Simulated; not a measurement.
Two states of NiF2

```xyz
6
Lattice="4.7863 0.0000 0.0000 0.0000 4.7863 0.0000 0.0000 0.0000 3.1463" Properties=species:S:1:pos:R:3 pbc="T T T"
Ni    0.0000    0.0000    0.0000
Ni    2.3932    2.3932    1.5732
F     1.4550    1.4550    0.0000
F     3.3313    3.3313    0.0000
F     3.8482    0.9381    1.5732
F     0.9381    3.8482    1.5732
```

Level: PBE; 420 eV; 5×5×7 Γ-centred mesh; fermi-dirac occupations (width 0.1 eV); the program, fixed geometry.

State A: Ni1 up, Ni2 down (collinear spin). State B: Ni1 up, Ni2 up (collinear spin).

Question: Which state is lower, and how do they differ?

Answer: State A is lower by 18.0 meV an atom at zero smearing.

| state | free energy (meV/atom) | largest moment in a small sphere (μB) | net moment (μB/cell) | gap on mesh (eV) | pressure (GPa) | largest force (eV/Å) |
| --- | --- | --- | --- | --- | --- | --- |
| A | 0.0 | 1.62 | 0.00 | 1.35 | -4.4 | 0.04 |
| B | 17.8 | 1.69 | 4.00 | 0.78 | -3.9 | 0.08 |

Origin: a known structure type with other elements, at an estimated volume, so it need not be a known compound. Caveats: gaps of Fe, Co and Ni magnets come out low on these datasets; an odd or shifted mesh can miss the band edges, so this level's true gap may be smaller.

Cost: of two timed runs behind this (inputs of 6 atoms), the shorter took 91 s of wall time and the longer 2 min, on one thread (processor not recorded). The program was a development build.
